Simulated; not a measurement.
## Ti2VO6 (C222)

Method: DFT PBE, scalar-relativistic, plane waves, PAW.

Cutoff 420 eV; k points 8×8×6 on the computed 9-atom cell (Γ-centred); Gaussian smearing, width 0.10 eV; collinear spin from starting moments 0.0 0.0 0.6 0.0 0.0 0.0 0.0 0.0 0.0 μB.

The structure is relaxed at this level of theory with its symmetry kept, and needn't be the ground state of this composition.

Space group C222 (No. 21), orthorhombic, a = 5.738 Å, b = 9.831 Å, c = 6.279 Å. Around Ti lie 4 O at 1.82–1.83 Å; V has 4 O at 1.76 Å; around O on a site of symmetry 2 lie 2 Ti at 1.82 Å; O on a site of symmetry 1 has 1 V at 1.76 Å and 1 Ti at 1.83 Å.

* Volume per atom: 19.68 Å³
* Formation energy from the elements' standard states (uncorrected): -2.768 eV/atom
* Kohn–Sham band gap: none (metal)
* Density of states at the Fermi level: 5.8 states/eV per cell
* Orbital (Löwdin) character within 0.5 eV of the Fermi level: V 3d 54 %, Ti 3d 30 %, O 2p 14 %
* Bader charge by site (e): Ti (2 in the cell) 2.18, V (1 in the cell) 2.11, O (2 in the cell) -1.11, O (4 in the cell) -1.06
* Total moment: 1.00 μB per cell
* Moment by site (μB): Ti1 0.10, Ti2 0.10, V3 0.55

Moments started parallel, and an antiferromagnetic order may lie lower.

Only this magnetic start was tried.

The cell was found from a structure generator's guess, not taken from experiment. Löwdin shares on free-atom orbitals overweight diffuse shells.

Run times: two of the runs behind this (inputs of 9 atoms) took 2.4 min of wall time each, on 4 threads of Arm Neoverse V2. Among them: PBE cell relaxation, 2.4 min. Launch command: `dft run input.yaml --threads 4 --pin off --max-ram 8192MiB --backend cpu --events-out ev --progress --plain --runs-dir out`. The hosts were shared with other jobs. The program was a development build.
